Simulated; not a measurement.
**LiGa2Rh, a slab in vacuum**

```
CELL_PARAMETERS angstrom
4.30392 0.00000 0.00000
-0.04732 -4.29851 0.00000
0.00000 0.00000 20.70222
ATOMIC_POSITIONS crystal
Rh 0.37335 0.63209 0.03808
Rh 0.87477 0.13742 0.18637
Rh 0.38734 0.60704 0.33382
Ga 0.88864 0.62000 0.10854
Ga 0.39535 0.11620 0.25790
Ga 0.87538 0.61404 0.40219
Ga 0.38040 0.12661 0.10973
Ga 0.89411 0.62602 0.26002
Ga 0.38192 0.11161 0.40565
Li 0.88724 0.12999 0.04065
Li 0.37985 0.62231 0.18420
Li 0.87613 0.12688 0.33056
```

The numbers come from plane-wave PAW DFT: r2SCAN, no spin polarisation, 500 eV, 4×4×1 Γ-centred k points, fermi-dirac occupations (width 0.1 eV). Nothing was relaxed.

(1) Is it stable against the elements?

(2) Is there a gap?

(3) Which atom feels the largest force, and which way?

(4) Give the Bader charges.

(5) Describe some of the short contacts.

Origin: a slab in vacuum, so it need not be a known compound. Caveats: the exchange-correlation potential is rough where the density is thin; the k mesh is coarse if the cell is a metal; atoms or cell far from equilibrium; stress is the mean over slab and vacuum.

## Answers

(1) -0.26 eV an atom against the elements' usual phases (free molecules for gases, crystals otherwise, with no correction for O₂ or N₂), so it is bound against them; other compounds may still compete. Relaxing would lower it.

(2) It is a metal, with about 5.3 states/eV a cell as the mean within 0.25 eV of the Fermi level, mostly Ga p (44 %), Rh d (36 %) and Ga s (12 %).

(3) The largest is on Rh1: 1.93 eV/Å, components (0.17, 0.04, 1.92). It makes 60° with the line to a nearest neighbour, Ga4 at 2.55 Å.

(4) Bader charges in e: Li +0.86, Ga +0.06 to +0.14, Rh -1.16 to -0.93. In the mean Li gives up most and Rh takes most.

(5) Ga–Li at 2.53 Å: least valence density 0.10 e/Å³ and ELF 0.05 there. Rh–Ga at 2.53 Å: least valence density 0.39 e/Å³ and ELF 0.33 there. Ga–Ga at 2.94 Å: least valence density 0.20 e/Å³ and ELF 0.38 there. These are pseudo-fields; inside the PAW spheres they differ from the all-electron ones.

Timing: the run behind this (12 atoms in its input) took 3.4 min of wall time on 2 threads (processor not recorded). Launch command: `dft run input.yaml --threads 2 --pin off --max-ram 2560MiB --backend cpu --events-out ev --progress --plain --runs-dir out`. The program was a development build.
